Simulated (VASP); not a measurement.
# ZnCdS2 (R3m) in VASP: band structure with PBE

Aim: the band structure of ZnCdS2 with PBE.

Everything below comes from runs of VASP 6.6.1. Logs are shortened: lines on timing, memory, paths and dates and some standing lists are left out, and cuts for length are marked.

## Step 1: The structure

Symmetry: R3m, No. 160, trigonal system. Conventional cell: a = 4.013 Å, b = 4.013 Å, c = 19.866 Å, α = 90.00°, β = 90.00°, γ = 120.00°. Cd (site symmetry 3m) has 4 S at 2.52 to 2.56 Å as nearest neighbours. Around Zn (site symmetry 3m) lie 4 S at 2.35 to 2.42 Å. S (site symmetry 3m) is surrounded by 1 Zn at 2.35 Å and 3 Cd at 2.52 Å. S (site symmetry 3m) is surrounded by 3 Zn at 2.42 Å and 1 Cd at 2.56 Å.

The cell comes from a database or a generator and needn't be the stable form of this composition.

## Step 2: Band structure, PBE

Contents of POSCAR:

```
ZnCdS2                                  
1.0
    0.0000000000     -2.8376614231     -2.8376614231
   -2.8376614231      0.0000000000     -2.8376614231
    2.8773780186      2.8773780186     -5.7150394417
  Cd              Zn              S             
     1     1     2
Direct
     0.4982401649499937    0.4982401649499937    0.5052795051500186
     0.0002039329496066    0.0002039329496066    0.9993882011511799
     0.8820404291130610    0.8820404291130610    0.3538787126608173
     0.3695154729873388    0.3695154729873388    0.8914535810379839
```

Contents of INCAR.step1:

```
  PREC = Accurate
  ENCUT = 520
  EDIFF = 1E-7
  ISMEAR = 0
  SIGMA = 0.02
  LREAL = False
  LASPH = True
  NELM = 80
  ALGO = Normal
  ISIF = 2
  LWAVE = False
  LCHARG = True
  GGA = PE
```

Contents of KPOINTS.step1:

```
regular mesh
0
Gamma
  7 7 7
```

Contents of INCAR.step2:

```
  PREC = Accurate
  ENCUT = 520
  EDIFF = 1E-7
  ISMEAR = 0
  SIGMA = 0.05
  LREAL = False
  LASPH = True
  NELM = 80
  ALGO = Normal
  ISIF = 2
  LWAVE = False
  LCHARG = False
  GGA = PE
  ICHARG = 11
```

Contents of KPOINTS.step2:

```
path GLB1,BZGX,QFP1Z,LP
20
line-mode
reciprocal
 0.0000000000  0.0000000000  0.0000000000  G
 0.0000000000 -0.5000000000  0.0000000000  L

 0.0000000000 -0.5000000000  0.0000000000  L
 0.3750000000 -0.3125000000  0.1875000000  B1

 0.3125000000 -0.3125000000  0.5000000000  B
 0.0000000000  0.0000000000  0.5000000000  Z

 0.0000000000  0.0000000000  0.5000000000  Z
 0.0000000000  0.0000000000  0.0000000000  G

 0.0000000000  0.0000000000  0.0000000000  G
 0.3437500000 -0.3437500000  0.0000000000  X

 0.3437500000 -0.3125000000  0.3437500000  Q
 0.5000000000  0.0000000000  0.5000000000  F

 0.5000000000  0.0000000000  0.5000000000  F
 0.4687500000  0.0000000000  0.6562500000  P1

 0.4687500000  0.0000000000  0.6562500000  P1
 0.0000000000  0.0000000000  0.5000000000  Z

 0.0000000000 -0.5000000000  0.0000000000  L
 0.0000000000 -0.4687500000  0.3437500000  P
```

Potentials or basis: VASP PAW PBE potentials, release 64 (Cd, Zn, S).

Run with:

```console
$ cat potpaw_PBE.64/Cd/POTCAR potpaw_PBE.64/Zn/POTCAR potpaw_PBE.64/S/POTCAR > POTCAR
$ cp INCAR.step1 INCAR
$ cp KPOINTS.step1 KPOINTS
$ mpirun -np 1 vasp_std > vasp.out
$ cp INCAR.step2 INCAR
$ cp KPOINTS.step2 KPOINTS
$ mpirun -np 1 vasp_std > vasp.out
```

OUTCAR:

```text
PREC = Accurate
   ENCUT = 520
   EDIFF = 1E-7
   ISMEAR = 0
   LREAL = False
   LASPH = True
   NELM = 80
   ISIF = 2
   GGA = PE
   ICHARG = 11

 ion  position               nearest neighbor table
   1  0.498  0.498  0.505-   3 2.52   3 2.52   3 2.52   4 2.56
   2  0.000  0.000  0.999-   3 2.35   4 2.42   4 2.42   4 2.42
   3  0.882  0.882  0.354-   2 2.35   1 2.52   1 2.52   1 2.52
   4  0.370  0.370  0.891-   2 2.42   2 2.42   2 2.42   1 2.56

  LATTYP: Found a trigonal (rhomboedric) cell.
 ALAT       =     7.0157169515
 COS(alpha) =     0.8364023601

  Lattice vectors:

 A1 = (   2.8773780186,   5.7150394417,  -2.8773780186)
 A2 = (   5.7150394417,   2.8773780186,  -2.8773780186)
 A3 = (   2.8773780186,   2.8773780186,  -5.7150394417)

Analysis of symmetry for initial positions (statically):
=====================================================================
 Subroutine PRICEL returns:
 Original cell was already a primitive cell.

 Routine SETGRP: Setting up the symmetry group for a
 trigonal (rhombohedral) supercell.

 Subroutine GETGRP returns: Found  6 space group operations
 (whereof  6 operations were pure point group operations)
 out of a pool of 12 trial point group operations.

The static configuration has the point symmetry C_3v.

Analysis of symmetry for dynamics (positions and initial velocities):
=====================================================================
 Subroutine PRICEL returns:
 Original cell was already a primitive cell.

 Routine SETGRP: Setting up the symmetry group for a
 trigonal (rhombohedral) supercell.

 Subroutine GETGRP returns: Found  6 space group operations
 (whereof  6 operations were pure point group operations)
 out of a pool of 12 trial point group operations.

The dynamic configuration has the point symmetry C_3v.

 Subroutine INISYM returns: Found  6 space group operations
 (whereof  6 operations are pure point group operations),
 and found     1 'primitive' translations

----------------------------------------------------------------------------------------

                                     Primitive cell

  volume of cell :      92.3585

  direct lattice vectors                    reciprocal lattice vectors
     0.000000000 -2.837661423 -2.837661423     0.088405782 -0.263997077 -0.088405782
    -2.837661423  0.000000000 -2.837661423    -0.263997077  0.088405782 -0.088405782
     2.877378019  2.877378019 -5.715039442     0.087185513  0.087185513 -0.087185513

  length of vectors
     4.013059270  4.013059270  7.015716952     0.292105497  0.292105497  0.151009738

  position of ions in fractional coordinates (direct lattice)
     0.498240165  0.498240165  0.505279505
     0.000203933  0.000203933  0.999388201
     0.882040429  0.882040429  0.353878713
     0.369515473  0.369515473  0.891453581

  ion indices of the primitive-cell ions
   primitive index   ion index
                 1           1
                 2           2
                 3           3
                 4           4

----------------------------------------------------------------------------------------

 KPOINTS: path GLB1,BZGX,QFP1Z,LP

Interpolating k-points between supplied coordinates.

 Line segments in fractional coordinates (reciprocal lattice):
    0.000000  0.000000  0.000000  ...  0.000000 -0.500000  0.000000
    0.000000 -0.500000  0.000000  ...  0.375000 -0.312500  0.187500
    0.312500 -0.312500  0.500000  ...  0.000000  0.000000  0.500000
    0.000000  0.000000  0.500000  ...  0.000000  0.000000  0.000000
    0.000000  0.000000  0.000000  ...  0.343750 -0.343750  0.000000
    0.343750 -0.312500  0.343750  ...  0.500000  0.000000  0.500000
    0.500000  0.000000  0.500000  ...  0.468750  0.000000  0.656250
    0.468750  0.000000  0.656250  ...  0.000000  0.000000  0.500000
    0.000000 -0.500000  0.000000  ...  0.000000 -0.468750  0.343750

 Generated    20 points on each line segment, for a total of    180 k-points:

 Following reciprocal coordinates:
            Coordinates               Weight
  0.000000  0.000000  0.000000      0.005556
  0.000000 -0.026316  0.000000      0.005556
  0.000000 -0.052632  0.000000      0.005556
  0.000000 -0.078947  0.000000      0.005556
  0.000000 -0.105263  0.000000      0.005556
  0.000000 -0.131579  0.000000      0.005556
[... 16 lines left out ...]
  0.039474 -0.480263  0.019737      0.005556
  0.059211 -0.470395  0.029605      0.005556
 [... further k-points ...]
   k-points           NKPTS =    180   k-points in BZ     NKDIM =    180   number of bands    NBANDS=     22
   number of dos      NEDOS =    301   number of ions     NIONS =      4
   total plane-waves  NPLWV =  48600
   dimension x,y,z NGX =    30 NGY =   30 NGZ =   54
   dimension x,y,z NGXF=    60 NGYF=   60 NGZF=  108
   ions per type =               1   1   2
   NGX,Y,Z   is equivalent  to a cutoff of  12.43, 12.43, 12.80 a.u.
   NGXF,Y,Z  is equivalent  to a cutoff of  24.86, 24.86, 25.59 a.u.
 SYSTEM =  unknown system
   PREC   = accura    normal or accurate (medium, high low for compatibility)
   ISTART =      0    job   : 0-new  1-cont  2-samecut
   ICHARG =     11    charge: 1-file 2-atom 10-const
   ISPIN  =      1    spin polarized calculation?
   LNONCOLLINEAR =      F non collinear calculations
   LSORBIT =      F    spin-orbit coupling
   LASPH  =      T    aspherical Exc in radial PAW
   ENCUT  =  520.0 eV  38.22 Ry    6.18 a.u.   7.46  7.46 13.04*2*pi/ulx,y,z
   NELM   =     80;   NELMIN=  2; NELMDL=  0     # of ELM steps
   EDIFF  = 0.1E-06   stopping-criterion for ELM
   LREAL  =      F    real-space projection
   EDIFFG = 0.1E-05   stopping-criterion for IOM
   NSW    =      0    number of steps for IOM
   IBRION =     -1    ionic relax: 0-MD 1-quasi-New 2-CG
   NFREE  =      0    steps in history (QN), initial steepest desc. (CG)
   ISIF   =      2    stress and relaxation
   ISYM   =      2    0-nonsym 1-usesym 2-fastsym
   POTIM  = 0.5000    time-step for ionic-motion
   TEBEG  =    0.0;   TEEND  =   0.0 temperature during run
   PSTRESS=    0.0 pullay stress
   NELECT =      36.0000    total number of electrons
   NUPDOWN=      -1.0000    fix difference up-down
   EMIN   =  10.00;   EMAX   =-10.00  energy-range for DOS
   EFERMI =   0.00;   METHOD = LEGACY
   ISMEAR =     0;   SIGMA  =   0.05  broadening in eV -4-tet -1-fermi 0-gaus
   EFERMI_NEDOS =   21; number of points for ismear=-14 and -15
   IALGO  =     38    algorithm
   IMIX   =      4    mixing-type and parameters
     AMIX     =   0.40;   BMIX     =  1.00
     AMIX_MAG =   1.60;   BMIX_MAG =  1.00
  volume/ion in A,a.u.               =      23.09       155.82
  Fermi-wavevector in a.u.,A,eV,Ry     =   1.195868  2.259864 19.457708  1.430101
  Thomas-Fermi vector in A             =   2.331823
   LORBIT       =      0    0 simple, 1 ext, 2 COOP (PROOUT), +10 PAW based schemes
   GGA     = PE    functional components
   LHFCALC =     F    Hartree Fock is set to
   AEXX    =    0.0000 exact exchange contribution
   IVDW    =     0    specifies the selected vdW correction
   LEPSILON=     F    determine dielectric tensor
   LRPA    =     F    only Hartree local field effects (RPA)
 non-spin polarized calculation
 Gauss-broadening in eV      SIGMA  =   0.05
  energy-cutoff  :      520.00
  volume of cell :       92.36
 maximum number of plane-waves:      2514
 NGX is ok and might be reduce to    30

 number of electron      35.9999985 magnetization

 Free energy of the ion-electron system (eV)
  ---------------------------------------------------
  ext. energy  EPLUGINS =         0.00000000
  ---------------------------------------------------
  free energy    TOTEN  =       -11.79804143 eV

  energy without entropy =      -11.79804143  energy(sigma->0) =      -11.79804143

 E-fermi :   1.6766     XC(G=0):  -9.2077

 val. band max:        1.4330965101   @ k =   0.0000   0.0000   0.0000
 cond. band min:       2.6959902063   @ k =   0.0000   0.0000   0.0000
 fundamental gap:      1.2628936961
 Fermi energy:         1.6765988666

 k-point     1 :       0.0000    0.0000    0.0000
  band No.  band energies     occupation
      1     -11.1431      2.00000
      2     -10.4855      2.00000
      3      -6.2121      2.00000
      4      -6.2121      2.00000
      5      -5.9916      2.00000
      6      -5.8228      2.00000
[... 14 lines left out ...]
     21       7.6768      0.00000
     22       7.7217      0.00000

 k-point     2 :       0.0000   -0.0263    0.0000
  band No.  band energies     occupation
      1     -11.1396      2.00000
      2     -10.4841      2.00000
      3      -6.2108      2.00000
      4      -6.2107      2.00000
      5      -5.9908      2.00000
      6      -5.8232      2.00000
[... 14 lines left out ...]
     21       7.6927      0.00000
     22       7.7202      0.00000

 k-point     3 :       0.0000   -0.0526    0.0000
  band No.  band energies     occupation
      1     -11.1292      2.00000
      2     -10.4799      2.00000
      3      -6.2070      2.00000
      4      -6.2068      2.00000
      5      -5.9885      2.00000
      6      -5.8243      2.00000
[... 14 lines left out ...]
     21       7.6350      0.00000
     22       7.7351      0.00000
[... 476 lines left out ...]
 k-point    23 :       0.0395   -0.4803    0.0197
  band No.  band energies     occupation
      1     -10.4680      2.00000
      2     -10.3884      2.00000
      3      -6.0678      2.00000
      4      -6.0467      2.00000
      5      -5.8471      2.00000
      6      -5.7508      2.00000
[... 14 lines left out ...]
     21       6.6205      0.00000
     22       7.2822      0.00000

 k-point    24 :       0.0592   -0.4704    0.0296
  band No.  band energies     occupation
      1     -10.4655      2.00000
      2     -10.3873      2.00000
      3      -6.0710      2.00000
      4      -6.0417      2.00000
      5      -5.8465      2.00000
      6      -5.7538      2.00000
[... 14 lines left out ...]
     21       6.6317      0.00000
     22       7.2766      0.00000

 [... further k-points ...]

------------------------ aborting loop because EDIFF is reached ----------------------------------------

  FORCE on cell =-STRESS in cart. coord.  units (eV):
  Direction    XX          YY          ZZ          XY          YZ          ZX
  --------------------------------------------------------------------------------------
  -------------------------------------------------------------------------------------
  Total        2.4806825      2.4806825      2.4806825     -0.5307564      0.5307564      0.5307564
  in kB       43.0333277     43.0333277     43.0333277     -9.2072293      9.2072293      9.2072293
  external PRESSURE =      43.0333277 kB  Pullay stress =       0.0000000 kB

 VOLUME and BASIS-vectors are now :
 -----------------------------------------------------------------------------
  energy-cutoff  :      520.00
  volume of cell :       92.36
      direct lattice vectors                 reciprocal lattice vectors
     0.000000000 -2.837661423 -2.837661423     0.088405782 -0.263997077 -0.088405782
    -2.837661423  0.000000000 -2.837661423    -0.263997077  0.088405782 -0.088405782
     2.877378019  2.877378019 -5.715039442     0.087185513  0.087185513 -0.087185513

 POSITION                                       TOTAL-FORCE (eV/Angst)
 -----------------------------------------------------------------------------------
      0.04004      0.04004     -5.71537         0.169191      0.169191     -0.169191
      2.87504      2.87504     -5.71270         0.137170      0.137170     -0.137170
     -1.48469     -1.48469     -7.02829        -0.238510     -0.238510      0.238510
      1.51649      1.51649     -7.19181        -0.067851     -0.067851      0.067851
 -----------------------------------------------------------------------------------
    total drift:                               -0.044729     -0.044729      0.044521

  FREE ENERGIE OF THE ION-ELECTRON SYSTEM (eV)
  ---------------------------------------------------
  free  energy   TOTEN  =       -11.7980414348 eV

  energy  without entropy=      -11.7980414348  energy(sigma->0) =      -11.79804143
```

It took 3.5 min on 1 thread of Intel Xeon Platinum 8488C (Sapphire Rapids), shared host; peak memory 0.49 GiB.

What came out:

```yaml
Band_gap_on_the_k_mesh: 1.26 eV, direct
Band_gap_along_the_path: 1.26 eV, direct
```

Levels at the corners of the path, in eV from the valence-band top:
```csv
point,band 15,band 16,band 17,band 18,band 19,band 20,band 21,band 22
Γ,-0.91,-0.17,0.00,0.00,1.26,3.08,6.24,6.29
L,-2.23,-2.10,-1.68,-1.14,3.82,4.54,5.18,5.85
L,-2.23,-2.10,-1.68,-1.14,3.82,4.54,5.18,5.85
B1,-2.69,-2.35,-1.55,-1.44,4.22,4.48,5.50,6.12
B,-2.69,-2.35,-1.55,-1.44,4.22,4.48,5.50,6.12
Z,-0.73,-0.73,-0.23,-0.23,2.60,3.24,5.61,6.56
Z,-0.73,-0.73,-0.23,-0.23,2.60,3.24,5.61,6.56
Γ,-0.91,-0.17,0.00,0.00,1.26,3.08,6.24,6.29
Γ,-0.91,-0.17,0.00,0.00,1.26,3.08,6.24,6.29
X,-2.80,-2.30,-1.61,-1.43,4.18,4.79,5.41,6.08
Q,-2.80,-2.30,-1.61,-1.43,4.18,4.79,5.41,6.08
F,-2.02,-1.99,-0.88,-0.72,2.89,3.48,4.08,6.85
F,-2.02,-1.99,-0.88,-0.72,2.89,3.48,4.08,6.84
P1,-2.02,-1.94,-1.23,-0.80,3.22,3.70,4.17,6.59
P1,-2.02,-1.94,-1.23,-0.80,3.22,3.70,4.17,6.59
Z,-0.73,-0.73,-0.23,-0.23,2.60,3.24,5.61,6.56
L,-2.23,-2.10,-1.68,-1.14,3.82,4.54,5.18,5.85
P,-2.02,-1.94,-1.23,-0.80,3.22,3.70,4.17,6.59
```

Caveat: the log is that of the step along the path at fixed density, whose energy, stress, charges and moments have no meaning. As with any semilocal functional, this PBE gap is likely too small.
